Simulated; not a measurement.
## Surface calculation: fcc Au (111), 5 layers

The slab is cut from the fcc crystal, the stable phase, as relaxed on PAW files (17.54 Å³/atom), with 16 Å of vacuum and a dipole correction:

```
CELL_PARAMETERS angstrom
2.91632 0.00000 0.00000
-1.45816 2.52561 0.00000
0.00000 0.00000 25.52470
ATOMIC_POSITIONS crystal
Au 0.83333 0.16667 0.31342
Au 0.16667 0.83333 0.40671
Au 0.50000 0.50000 0.50000
Au 0.83333 0.16667 0.59329
Au 0.16667 0.83333 0.68658
```

Level of theory: DFT with r²SCAN, scalar-relativistic, in the program; a Γ-centred 13×13×1 k mesh, Fermi–Dirac smearing of 0.1 eV, no spin polarisation. LAPW: all electrons, basis error target 1 meV/atom; PAW: frozen-core files, cutoff 500 eV.

The bulk energy comes from a cell in the slab's orientation on a 13×13×5 mesh. The surface energy is (E(slab) − N·E(bulk))/2A at zero smearing, the mean of both faces; thin slabs carry quantum-size effects.

Spin–orbit coupling is left out, which matters for the heavy atoms. The PAW files were made under PBE.

As cut, the LAPW slab lies 0.808 eV above 5 atoms of bulk. What surface energy is that?

Over two faces of 7.37 Å² it is 54.9 meV/Å², and times 16.02 J/m² per eV/Å² that gives γ = 0.879 J/m².

```csv
method,γ as cut (J/m²),γ relaxed (J/m²),Φ as cut (eV),Φ relaxed (eV)
LAPW,0.879,0.877,5.11,5.12
```

How do the spacings between the planes relax?

From the bottom face up: d12 +1.1 % of 2.381 Å, d23 -0.3 % of 2.381 Å, d34 -0.3 % of 2.381 Å, d45 +1.1 % of 2.381 Å.

A field of 0.3 V/Å is applied along the normal, atoms held. What follows?

LAPW finds an induced dipole of 0.1537 e·Å a cell (PAW 0.1537), that is 12.59 Å for 4πα over the area, against 9.56 Å between the outer atoms.

What changes if the vacuum is set to 22 Å?

LAPW then gives: no gap, work function 5.13 eV; PAW: no gap, work function 5.12 eV.

A 4f core hole is made on one atom of each kind in every 1×1 cell (PAW hole dataset, neutral cell, valence without spin). What does it cost by layer?

layer 1 85.50 eV, layer 2 85.87 eV, layer 3 85.93 eV. Shifts between layers mean more than the absolute values, and a whole layer of holes screens otherwise than one hole.

Run times: 11 timed runs behind this (inputs of 3 to 5 atoms) took 11 s to 5.8 min of wall time each (median 2 min), on 2 threads of Intel Xeon Platinum 8259CL (Skylake/Cascade Lake). Launch command: `dft run input.yaml --threads 2 --pin off --max-ram 4096MiB --backend cpu --events-out ev --progress --plain --runs-dir out`. The hosts were shared with other jobs. The program was a development build.
